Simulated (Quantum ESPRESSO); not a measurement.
# SiC (Moissanite 3C): zone-centre phonons, part 3 of 4

Which modes does SiC (Moissanite 3C) have at the zone centre?

Quantum ESPRESSO 7.5; DFT LDA, scalar-relativistic, plane waves, PseudoDojo norm-conserving pseudopotentials.

So far. Step 6 (Modes with the sum rule): The rule moves no optical mode by more than 0.1 cm⁻¹. Step 7 (Modes along a direction of q (1 0 0)): The field moves one mode, from 798 to 974 cm⁻¹; the others stay.

## 9. Linear response at Γ, volume × 0.94

It starts from a fresh copy of the ground state of step 8.

ph.in reads:

```
phonons
 &inputph
    prefix='x',
    outdir='./tmp',
    fildyn='s.dyn',
    tr2_ph=1.0d-18,
    epsil=.true.,
 /
0.000000000000 0.000000000000 0.000000000000
```

Run with:

```sh
OMP_NUM_THREADS=1 mpirun -n 4 ph.x -nk 4 -in ph.in > ph.out
```

Log:

```text
[banners, grids, parts of the stress and lines that vanish by symmetry left out]
[banner, memory and clock lines left out]
Program PHONON v.7.5

     ./tmp/x.save/

     IMPORTANT: XC functional enforced from input :
     Exchange-correlation= PW
                           (   1   4   0   0   0   0   0)
     Any further DFT definition will be discarded
     Please, verify this is what you really want

     G-vector sticks info

     Reading collected, re-writing distributed wavefunctions in ./tmp/

     Number and degeneracy of irreps per q-point
       N         xq(1)         xq(2)         xq(3)   N irreps
       1   0.000000000   0.000000000   0.000000000       2
        3   3

     Calculation of q =    0.0000000   0.0000000   0.0000000

     phonons

     bravais-lattice index     =            2
     lattice parameter (alat)  =       8.0072  a.u.
     unit-cell volume          =     128.3463 (a.u.)^3
     number of atoms/cell      =            2
     number of atomic types    =            2
     kinetic-energy cut-off    =      90.0000  Ry
     charge density cut-off    =     360.0000  Ry
     convergence threshold     =      1.0E-18
     beta                      =       0.7000
     number of iterations used =            4
     Exchange-correlation= PW
                           (   1   4   0   0   0   0   0)

     celldm(1)=    8.00721  celldm(2)=    0.00000  celldm(3)=    0.00000
     celldm(4)=    0.00000  celldm(5)=    0.00000  celldm(6)=    0.00000

     crystal axes: (cart. coord. in units of alat)
               a(1) = ( -0.5000  0.0000  0.5000 )
               a(2) = (  0.0000  0.5000  0.5000 )
               a(3) = ( -0.5000  0.5000  0.0000 )

     reciprocal axes: (cart. coord. in units 2 pi/alat)
               b(1) = ( -1.0000 -1.0000  1.0000 )
               b(2) = (  1.0000  1.0000  1.0000 )
               b(3) = ( -1.0000  1.0000 -1.0000 )

     Atoms inside the unit cell:

     Cartesian axes

     site n.  atom      mass           positions (alat units)
        1  Si     28.0850   tau(    1) = (    0.00000    0.00000    0.00000  )
        2  C      12.0110   tau(    2) = (   -0.25000    0.25000    0.25000  )

     Computing dynamical matrix for
                    q = (   0.0000000   0.0000000   0.0000000 )

     25 Sym.Ops. (with q -> -q+G )

     G cutoff =  584.6622  (  14841 G-vectors)     FFT grid: ( 36, 36, 36)
     number of k points=    72
                       cart. coord. in units 2pi/alat
        k(    1) = (   0.0000000   0.0000000   0.0000000), wk =   0.0011574
        k(    2) = (  -0.0833333   0.0833333  -0.0833333), wk =   0.0092593
        k(    3) = (  -0.1666667   0.1666667  -0.1666667), wk =   0.0092593
        [... further k-points left out ...]

     PseudoPot. # 1 for Si read from file:
     ./pseudo/Si.upf
     Pseudo is Norm-conserving + core correction, Zval =  4.0
     Using radial grid of 1510 points,  6 beta functions with:
                l(1) =   0
                l(2) =   0
                l(3) =   1
                l(4) =   1
                l(5) =   2
                l(6) =   2

     PseudoPot. # 2 for C  read from file:
     ./pseudo/C.upf
     Pseudo is Norm-conserving + core correction, Zval =  4.0
     Using radial grid of 1234 points,  4 beta functions with:
                l(1) =   0
                l(2) =   0
                l(3) =   1
                l(4) =   1

     Mode symmetry, T_d (-43m)  point group:

     Electric field:
     Dielectric constant
     Born effective charges as d Force / d E

     Atomic displacements:
     There are    2 irreducible representations

     Representation     1      3 modes -  To be done

     Representation     2      3 modes -  To be done

     Alpha used in Ewald sum =   2.8000

     Electric Fields Calculation

      iter #   1   av.it.:   6.4
      thresh= 1.000E-02 alpha_mix =  0.700 |ddv_scf|^2 =  3.823E-08

      iter #   2   av.it.:  11.4
      thresh= 1.955E-05 alpha_mix =  0.700 |ddv_scf|^2 =  3.627E-10

      iter #   3   av.it.:  11.6
      thresh= 1.904E-06 alpha_mix =  0.700 |ddv_scf|^2 =  1.812E-11

      iter #   4   av.it.:  11.8
      thresh= 4.257E-07 alpha_mix =  0.700 |ddv_scf|^2 =  1.210E-13

      iter #   5   av.it.:  11.2
      thresh= 3.479E-08 alpha_mix =  0.700 |ddv_scf|^2 =  1.771E-15

      iter #   6   av.it.:  10.9
      thresh= 4.208E-09 alpha_mix =  0.700 |ddv_scf|^2 =  2.905E-17

      iter #   7   av.it.:  11.6
      thresh= 5.390E-10 alpha_mix =  0.700 |ddv_scf|^2 =  8.639E-21

     End of electric fields calculation

          Dielectric constant in cartesian axis

          (       6.742722050      -0.000000000      -0.000000000 )
          (      -0.000000000       6.742722050       0.000000000 )
          (      -0.000000000       0.000000000       6.742722050 )

          Effective charges (d Force / dE) in cartesian axis without acoustic sum rule applied (asr)

           atom    1  Si    Mean Z*:        2.76332
      Ex  (        2.76332       -0.00000        0.00000 )
      Ey  (       -0.00000        2.76332       -0.00000 )
      Ez  (        0.00000       -0.00000        2.76332 )
           atom    2  C     Mean Z*:       -2.76496
      Ex  (       -2.76496        0.00000       -0.00000 )
      Ey  (        0.00000       -2.76496        0.00000 )
      Ez  (       -0.00000        0.00000       -2.76496 )

          Effective charges Sum: Mean:       -0.00164
             -0.00164        0.00000       -0.00000
             -0.00000       -0.00164        0.00000
             -0.00000        0.00000       -0.00164

          Effective charges (d Force / dE) in cartesian axis with asr applied:
           atom    1  Si    Mean Z*:        2.76414
      E*x (        2.76414       -0.00000        0.00000 )
      E*y (       -0.00000        2.76414       -0.00000 )
      E*z (        0.00000       -0.00000        2.76414 )
           atom    2  C     Mean Z*:       -2.76414
      E*x (       -2.76414        0.00000       -0.00000 )
      E*y (        0.00000       -2.76414        0.00000 )
      E*z (       -0.00000        0.00000       -2.76414 )

     Representation #   1 modes #   1   2   3

     Self-consistent Calculation

      iter #   1   av.it.:   7.2
      thresh= 1.000E-02 alpha_mix =  0.700 |ddv_scf|^2 =  2.235E-07

      iter #   2   av.it.:  11.7
      thresh= 4.727E-05 alpha_mix =  0.700 |ddv_scf|^2 =  2.133E-09

      iter #   3   av.it.:  11.7
      thresh= 4.619E-06 alpha_mix =  0.700 |ddv_scf|^2 =  4.881E-11

      iter #   4   av.it.:  11.8
      thresh= 6.986E-07 alpha_mix =  0.700 |ddv_scf|^2 =  2.173E-13

      iter #   5   av.it.:  11.3
      thresh= 4.662E-08 alpha_mix =  0.700 |ddv_scf|^2 =  4.075E-15

      iter #   6   av.it.:  11.5
      thresh= 6.384E-09 alpha_mix =  0.700 |ddv_scf|^2 =  2.443E-17

      iter #   7   av.it.:  11.5
      thresh= 4.942E-10 alpha_mix =  0.700 |ddv_scf|^2 =  1.503E-19

     End of self-consistent calculation

     Convergence has been achieved

     Representation #   2 modes #   4   5   6

     Self-consistent Calculation

      iter #   1   av.it.:   5.9
      thresh= 1.000E-02 alpha_mix =  0.700 |ddv_scf|^2 =  6.256E-09

      iter #   2   av.it.:  11.8
      thresh= 7.909E-06 alpha_mix =  0.700 |ddv_scf|^2 =  2.986E-10

      iter #   3   av.it.:  11.6
      thresh= 1.728E-06 alpha_mix =  0.700 |ddv_scf|^2 =  1.081E-11

      iter #   4   av.it.:  11.8
      thresh= 3.287E-07 alpha_mix =  0.700 |ddv_scf|^2 =  6.235E-14

      iter #   5   av.it.:  11.9
      thresh= 2.497E-08 alpha_mix =  0.700 |ddv_scf|^2 =  1.609E-15

      iter #   6   av.it.:  12.1
      thresh= 4.011E-09 alpha_mix =  0.700 |ddv_scf|^2 =  4.939E-18

      iter #   7   av.it.:  11.8
      thresh= 2.222E-10 alpha_mix =  0.700 |ddv_scf|^2 =  1.511E-19

     End of self-consistent calculation

     Convergence has been achieved

     Number of q in the star =    1
     List of q in the star:
          1   0.000000000   0.000000000   0.000000000

          Dielectric constant in cartesian axis

          (       6.742722050      -0.000000000      -0.000000000 )
          (      -0.000000000       6.742722050       0.000000000 )
          (      -0.000000000       0.000000000       6.742722050 )

          Effective charges (d Force / dE) in cartesian axis without acoustic sum rule applied (asr)

           atom    1  Si    Mean Z*:        2.76332
      Ex  (        2.76332       -0.00000        0.00000 )
      Ey  (       -0.00000        2.76332       -0.00000 )
      Ez  (        0.00000       -0.00000        2.76332 )
           atom    2  C     Mean Z*:       -2.76496
      Ex  (       -2.76496        0.00000       -0.00000 )
      Ey  (        0.00000       -2.76496        0.00000 )
      Ez  (       -0.00000        0.00000       -2.76496 )

          Effective charges Sum: Mean:       -0.00164
             -0.00164        0.00000       -0.00000
             -0.00000       -0.00164        0.00000
             -0.00000        0.00000       -0.00164

          Effective charges (d Force / dE) in cartesian axis with asr applied:
           atom    1  Si    Mean Z*:        2.76414
      E*x (        2.76414       -0.00000        0.00000 )
      E*y (       -0.00000        2.76414       -0.00000 )
      E*z (        0.00000       -0.00000        2.76414 )
           atom    2  C     Mean Z*:       -2.76414
      E*x (       -2.76414        0.00000       -0.00000 )
      E*y (        0.00000       -2.76414        0.00000 )
      E*z (       -0.00000        0.00000       -2.76414 )

     Diagonalizing the dynamical matrix

     q = (    0.000000000   0.000000000   0.000000000 )

 **************************************************************************
     freq (    1) =      -0.039844 [THz] =      -1.329061 [cm-1]
     freq (    2) =      -0.039844 [THz] =      -1.329061 [cm-1]
     freq (    3) =      -0.039844 [THz] =      -1.329061 [cm-1]
     freq (    4) =      25.647881 [THz] =     855.521211 [cm-1]
     freq (    5) =      25.647881 [THz] =     855.521211 [cm-1]
     freq (    6) =      25.647881 [THz] =     855.521211 [cm-1]
 **************************************************************************

     Mode symmetry, T_d (-43m)  point group:

     freq (   1-   3) =         -1.3  [cm-1]   --> T_2  G_15 P_4   I+R
     freq (   4-   6) =        855.5  [cm-1]   --> T_2  G_15 P_4   I+R
```

Run time: 42 s. Hardware: 4 MPI ranks of Intel Xeon at 2.80GHz (Skylake/Cascade Lake), shared host; 2.8 min of CPU time.

Numbers from this step:

- miss of the charge sum rule: 0.001640 e
- largest acoustic frequency at the zone centre before the sum rule: -1.33 cm⁻¹
- highest optical zone-centre mode (no LO-TO term): 855.5 cm⁻¹
- lowest optical zone-centre mode: 855.5 cm⁻¹
- mean high-frequency dielectric constant: 6.743
- largest Born charge in size (third of the trace): 2.765 e

Born charge (rows field, columns displacement), before the sum rule (e), principal values of the symmetric part by kind of site:

| atom | atoms with these values | low | middle | high | mean |
| --- | --- | --- | --- | --- | --- |
| Si1 | 1 | 2.76 | 2.76 | 2.76 | 2.76 |
| C2 | 1 | -2.77 | -2.77 | -2.77 | -2.77 |

In full for Si1:

```
2.76 0.00 0.00
0.00 2.76 0.00
0.00 0.00 2.76
```

High-frequency dielectric tensor:

```
6.74 0.00 0.00
0.00 6.74 0.00
0.00 0.00 6.74
```

The highest optical mode without the LO-TO term lies at 855.5 cm⁻¹.

## 10. Self-consistent run for the response, volume × 0.97

scf.in reads:

```
 &control
    calculation='scf',
    prefix='x',
    outdir='./tmp',
    pseudo_dir='./pseudo',
    tprnfor=.true.,
    tstress=.true.,
 /
 &system
    ibrav=2,
    celldm(1)=8.09150073,
    nat=2,
    ntyp=2,
    ecutwfc=90.0,
    occupations='fixed',
    nbnd=6,
 /
 &electrons
    conv_thr=1.0d-12,
    mixing_beta=0.7,
    electron_maxstep=100,
 /
ATOMIC_SPECIES
 Si     28.0850  Si.upf
 C      12.0110  C.upf
ATOMIC_POSITIONS crystal
 Si     0.000000000   0.000000000   0.000000000
 C      0.250000000   0.250000000   0.250000000
K_POINTS automatic
 12 12 12 0 0 0
```

Run with:

```sh
OMP_NUM_THREADS=1 mpirun -n 4 pw.x -nk 4 -in scf.in > scf.out
```

Log:

```text
[banners, grids, parts of the stress and lines that vanish by symmetry left out]
[banner, memory and clock lines left out]
Program PWSCF v.7.5

[...]
kinetic-energy cutoff     =      90.0000  Ry
     charge density cutoff     =     360.0000  Ry
     scf convergence threshold =      1.0E-12
[...]
Exchange-correlation= SLA  PW   NOGX NOGC
                           (   1   4   0   0   0   0   0)
[...]
24 Sym. Ops. (no inversion) found
[...]
number of k points=    72
[...]
c_bands:  1 eigenvalues not converged
[...]
End of self-consistent calculation
[...]
highest occupied, lowest unoccupied level (ev):     9.9263   11.2113
!    total energy              =     -20.63283116 Ry
[...]
convergence has been achieved in  13 iterations
[...]
atom    1 type  1   force =     0.00000000    0.00000000    0.00000000
     atom    2 type  2   force =     0.00000000    0.00000000    0.00000000
     Total force =     0.000000     Total SCF correction =     0.000000
[...]
total   stress  (Ry/bohr**3)                   (kbar)     P=       73.78
[...]
XML data file, charge density, pseudopotentials, collected wavefunctions
```

Run time: 5.5 s. Hardware: 4 MPI ranks; 21 s of CPU time.

Numbers from this step:

```yaml
volume_per_atom: 9.813 Å³
pressure: 7.378 GPa
gap_on_the_k_mesh: 1.285 eV
```

## 11. Zone-centre response, volume × 0.97

It starts from a fresh copy of the ground state of step 10.

ph.in is that of step 9.

Run with:

```sh
OMP_NUM_THREADS=1 mpirun -n 4 ph.x -nk 4 -in ph.in > ph.out
```

Log:

```text
[banners, grids, parts of the stress and lines that vanish by symmetry left out]
[banner, memory and clock lines left out]
Program PHONON v.7.5

[...]
Exchange-correlation= PW
                           (   1   4   0   0   0   0   0)
[...]
kinetic-energy cut-off    =      90.0000  Ry
     charge density cut-off    =     360.0000  Ry
     convergence threshold     =      1.0E-18
[...]
Exchange-correlation= PW
                           (   1   4   0   0   0   0   0)
[...]
q = (   0.0000000   0.0000000   0.0000000 )
     25 Sym.Ops. (with q -> -q+G )
     G cutoff =  597.0366  (  15353 G-vectors)     FFT grid: ( 36, 36, 36)
     number of k points=    72
[...]
Mode symmetry, T_d (-43m)  point group:
[...]
Dielectric constant
[...]
End of electric fields calculation
          Dielectric constant in cartesian axis
          (       6.807824817      -0.000000000       0.000000000 )
[...]
Ey  (       -0.00000        2.74265        0.00000 )
      Ez  (       -0.00000        0.00000        2.74265 )
           atom    2  C     Mean Z*:       -2.74422
      Ex  (       -2.74422        0.00000       -0.00000 )
      Ey  (       -0.00000       -2.74422       -0.00000 )
      Ez  (        0.00000        0.00000       -2.74422 )
          Effective charges Sum: Mean:       -0.00156
[...]
Effective charges (d Force / dE) in cartesian axis with asr applied:
           atom    1  Si    Mean Z*:        2.74343
[...]
atom    2  C     Mean Z*:       -2.74343
[...]
q = (    0.000000000   0.000000000   0.000000000 )
[...]
freq (    1) =      -0.062673 [THz] =      -2.090543 [cm-1]
     freq (    2) =      -0.062673 [THz] =      -2.090543 [cm-1]
     freq (    3) =      -0.062673 [THz] =      -2.090543 [cm-1]
     freq (    4) =      24.760443 [THz] =     825.919479 [cm-1]
     freq (    5) =      24.760443 [THz] =     825.919479 [cm-1]
     freq (    6) =      24.760443 [THz] =     825.919479 [cm-1]
[...]
Mode symmetry, T_d (-43m)  point group:
     freq (   1-   3) =         -2.1  [cm-1]   --> T_2  G_15 P_4   I+R
     freq (   4-   6) =        825.9  [cm-1]   --> T_2  G_15 P_4   I+R
```

Elapsed: 43 s, on 4 MPI ranks.

Read from the output:

| Property | Result |
| --- | --- |
| miss of the charge sum rule | 0.001570 e |
| largest acoustic frequency at the zone centre before the sum rule | -2.09 cm⁻¹ |
| highest optical zone-centre mode (no LO-TO term) | 825.9 cm⁻¹ |
| lowest optical zone-centre mode | 825.9 cm⁻¹ |
| mean high-frequency dielectric constant | 6.808 |
| largest Born charge in size (third of the trace) | 2.744 e |

Born charge (rows field, columns displacement), before the sum rule (e), principal values of the symmetric part by kind of site:

| atom | atoms with these values | low | middle | high | mean |
| --- | --- | --- | --- | --- | --- |
| Si1 | 1 | 2.74 | 2.74 | 2.74 | 2.74 |
| C2 | 1 | -2.74 | -2.74 | -2.74 | -2.74 |

In full for C2:

```
-2.74  0.00  0.00
 0.00 -2.74  0.00
 0.00  0.00 -2.74
```

The highest optical mode without the LO-TO term lies at 825.9 cm⁻¹, -29.6 from the run before.

## 12. Ground state, volume × 1.03

scf.in, as its differences from that of step 10:

```diff
@@ -10,3 +10,3 @@
     ibrav=2,
-    celldm(1)=8.09150073,
+    celldm(1)=8.25500945,
     nat=2,
```

Run with:

```sh
OMP_NUM_THREADS=1 mpirun -n 4 pw.x -nk 4 -in scf.in > scf.out
```

Log:

```text
[banners, grids, parts of the stress and lines that vanish by symmetry left out]
[banner, memory and clock lines left out]
Program PWSCF v.7.5

[...]
kinetic-energy cutoff     =      90.0000  Ry
     charge density cutoff     =     360.0000  Ry
     scf convergence threshold =      1.0E-12
[...]
Exchange-correlation= SLA  PW   NOGX NOGC
                           (   1   4   0   0   0   0   0)
[...]
24 Sym. Ops. (no inversion) found
[...]
number of k points=    72
[...]
c_bands:  1 eigenvalues not converged
[...]
End of self-consistent calculation
[...]
highest occupied, lowest unoccupied level (ev):     9.1633   10.4979
!    total energy              =     -20.63293081 Ry
[...]
convergence has been achieved in  18 iterations
[...]
atom    1 type  1   force =     0.00000000    0.00000000    0.00000000
     atom    2 type  2   force =     0.00000000    0.00000000    0.00000000
     Total force =     0.000000     Total SCF correction =     0.000000
[...]
total   stress  (Ry/bohr**3)                   (kbar)     P=      -63.69
[...]
XML data file, charge density, pseudopotentials, collected wavefunctions
```

Elapsed: 7.1 s, on 4 MPI ranks; 28 s of CPU time.

This step gave:

```
volume per atom   : 10.42 Å³
pressure          : -6.369 GPa
gap on the k-mesh : 1.335 eV
```

## 13. Zone-centre response, volume × 1.03

It starts from a fresh copy of the ground state of step 12.

ph.in is that of step 11.

Run with:

```sh
OMP_NUM_THREADS=1 mpirun -n 4 ph.x -nk 4 -in ph.in > ph.out
```

Log:

```text
[banners, grids, parts of the stress and lines that vanish by symmetry left out]
[banner, memory and clock lines left out]
Program PHONON v.7.5

[...]
Exchange-correlation= PW
                           (   1   4   0   0   0   0   0)
[...]
kinetic-energy cut-off    =      90.0000  Ry
     charge density cut-off    =     360.0000  Ry
     convergence threshold     =      1.0E-18
[...]
Exchange-correlation= PW
                           (   1   4   0   0   0   0   0)
[...]
q = (   0.0000000   0.0000000   0.0000000 )
     25 Sym.Ops. (with q -> -q+G )
     G cutoff =  621.4095  (  16361 G-vectors)     FFT grid: ( 36, 36, 36)
     number of k points=    72
[...]
Mode symmetry, T_d (-43m)  point group:
[...]
Dielectric constant
[...]
End of electric fields calculation
          Dielectric constant in cartesian axis
          (       6.955996597       0.000000000      -0.000000000 )
[...]
Ey  (        0.00000        2.70123       -0.00000 )
      Ez  (        0.00000       -0.00000        2.70123 )
           atom    2  C     Mean Z*:       -2.70270
      Ex  (       -2.70270       -0.00000       -0.00000 )
      Ey  (       -0.00000       -2.70270       -0.00000 )
      Ez  (       -0.00000       -0.00000       -2.70270 )
          Effective charges Sum: Mean:       -0.00147
[...]
Effective charges (d Force / dE) in cartesian axis with asr applied:
           atom    1  Si    Mean Z*:        2.70196
[...]
atom    2  C     Mean Z*:       -2.70196
[...]
q = (    0.000000000   0.000000000   0.000000000 )
[...]
freq (    1) =      -0.041641 [THz] =      -1.389003 [cm-1]
     freq (    2) =      -0.041641 [THz] =      -1.389003 [cm-1]
     freq (    3) =      -0.041641 [THz] =      -1.389003 [cm-1]
     freq (    4) =      23.141325 [THz] =     771.911500 [cm-1]
     freq (    5) =      23.141325 [THz] =     771.911500 [cm-1]
     freq (    6) =      23.141325 [THz] =     771.911500 [cm-1]
[...]
Mode symmetry, T_d (-43m)  point group:
     freq (   1-   3) =         -1.4  [cm-1]   --> T_2  G_15 P_4   I+R
     freq (   4-   6) =        771.9  [cm-1]   --> T_2  G_15 P_4   I+R
```

It took 44 s on 4 MPI ranks; 2.9 min of CPU time.

Numbers from this step:

- miss of the charge sum rule: 0.001470 e
- largest acoustic frequency at the zone centre before the sum rule: -1.39 cm⁻¹
- highest optical zone-centre mode (no LO-TO term): 771.9 cm⁻¹
- lowest optical zone-centre mode: 771.9 cm⁻¹
- mean high-frequency dielectric constant: 6.956
- largest Born charge in size (third of the trace): 2.703 e

Born charge (rows field, columns displacement), before the sum rule (e), principal values of the symmetric part by kind of site:

| atom | atoms with these values | low | middle | high | mean |
| --- | --- | --- | --- | --- | --- |
| Si1 | 1 | 2.70 | 2.70 | 2.70 | 2.70 |
| C2 | 1 | -2.70 | -2.70 | -2.70 | -2.70 |

In full for Si1:

```
2.70 0.00 0.00
0.00 2.70 0.00
0.00 0.00 2.70
```

The highest optical mode without the LO-TO term lies at 771.9 cm⁻¹, -54.0 from the run before.

[end of part 3 of 4]

[Host names and launcher messages were left out of these logs when they were recorded.]

[Logs are printed without paths, hosts, clocks, repeated set-up lines and the standing remarks that a program may print on its own settings, such as how far it seeks lower states.]

[Hosts, paths, dates, database ids (printed as entryN), source tags and the programs' standing remarks are cut or masked in the printed files.]
